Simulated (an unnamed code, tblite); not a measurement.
## A script for BeI$_{2}$ (GFN1-xTB)

These are simulated results from tblite 0.8.0, not measurements. The cell was built from a prototype and was relaxed with r2SCAN+rVV10 in plane waves (unnamed code). Not every such cell is a known phase. All runs are without spin polarisation.

The symmetry is R3m (No. 160, trigonal); a = 3.785 Å, c = 21.010 Å in the conventional setting, 28.96 Å³ an atom. Be has 6 I at 2.77 Å; I has 3 Be at 2.77 Å.

tblite solves periodic systems at the zone centre alone, so the script builds a cluster of 3×3×1 conventional cells (81 atoms), which folds in a coarse mesh of k points.

run.py reads:

```python
import json
from ase import Atoms
from ase.build import make_supercell
from ase.units import Bohr, GPa, Hartree
from tblite.interface import Calculator

atoms = Atoms(['Be', 'I', 'I'],
              cell=[[1.89237389, 1.09256257, 7.00321949], [-1.89237389, 1.09256257, 7.00321949], [0.0, -2.18512515, 7.00321949]],
              scaled_positions=[[6.645e-06, 6.645e-06, 6.645e-06], [0.414111939, 0.414111939, 0.414111939], [0.252548082, 0.252548082, 0.252548082]],
              pbc=True)
cluster = make_supercell(atoms, [[0, 3, -3], [3, -3, 0], [-1, -1, -1]])
calc = Calculator('GFN1-xTB', cluster.numbers, cluster.positions / Bohr, lattice=cluster.cell[:] / Bohr, periodic=cluster.pbc)
calc.set('temperature', 0.02 / Hartree)
calc.set('max-iter', 150)
res = calc.singlepoint()
levels = res.get('orbital-energies') * Hartree
nv = round(res.get('orbital-occupations').sum() / 2)
cells = len(cluster) // len(atoms)
out = {'energy_per_cell': res.get('energy') * Hartree / cells, 'homo': levels[nv - 1], 'lumo': levels[nv],
       'stress': (-res.get('virial') * Hartree / cluster.get_volume() / GPa).tolist(), 'charges': res.get('charges')[:len(atoms)].tolist(), 'electrons': 2 * nv / cells}
json.dump(out, open('results.json', 'w'))
for key, value in out.items():
    print(key, value)
```

Command: `python run.py`.

Output:

```
------------------------------------------------------------
  cycle        total energy    energy error   density error
------------------------------------------------------------
      1     -234.6831963063  -2.3423354E+02   6.5459646E-01
      2     -236.0828307840  -1.3996345E+00   4.3869124E-01
      3     -236.1512057083  -6.8374924E-02   2.0968899E-01
      4     -236.4131008506  -2.6189514E-01   1.6553407E-02
      5     -236.4193527821  -6.2519315E-03   1.0985200E-03
      6     -236.4193734931  -2.0711061E-05   7.8020334E-04
      7     -236.4193853840  -1.1890860E-05   1.7419865E-04
      8     -236.4193860834  -6.9938321E-07   2.5328547E-05
      9     -236.4193861463  -6.2943570E-08   1.0969195E-05
------------------------------------------------------------

energy_per_cell -238.2703400026621
homo -9.580060006633373
lumo -7.237326012576074
stress [[4.3591122071056745, -7.221926101414283e-05, 6.81131512317138e-08], [-7.22192610141407e-05, 4.3590289727248415, 6.082420826253042e-07], [6.811315121897435e-08, 6.082420826251074e-07, 1.3742700277502313]]
charges [0.26243997968626087, -0.1312289609225903, -0.13121264168881883]
electrons 16.0
```

The cycle table is in hartree for the whole cluster, and the lines after it are in eV (the energy for one cell). The printed stress is in GPa and positive in compression, and the pressure is its mean diagonal.

GFN1-xTB gives a gap of 2.34 eV. On the same cell, plane-wave PBE (unnamed code, 8×8×8 k points and the special points) gives a gap of 1.36 eV and r2SCAN a gap of 1.70 eV; on shared hosts these took about 15 and 33 core-seconds on the 3-atom cell. Spin-orbit coupling, left out in all these runs, can cut or reorder the gap by tenths of an eV, up to about 1 eV with Pb or Bi. xTB was fitted to molecules, so gaps, charges and pressures of solids can be far off, and the gap also depends on the size of the cluster.

The same script was run on cells scaled at fixed shape and fractional coordinates:

```tsv
volume (Å³/atom)	energy (meV/atom)	pressure (GPa, positive in compression)	gap (eV)
25.48	181.4	14.60	2.25
27.22	60.6	8.06	2.31
28.96	0.0	3.36	2.34
30.70	-17.1	-0.03	2.36
32.43	-2.7	-2.49	2.35
```

A Birch-Murnaghan fit puts the minimum at 30.68 Å³/atom, 5.9 % above the given cell, with a bulk modulus of 51 GPa at fixed shape.

xTB was fitted mostly to molecules, and a small cluster samples few k points, so gaps, pressures and kinks along a curve can be far from a solid's.

Spin-orbit coupling is left out, which matters wherever the heavy atoms make up the band edges.
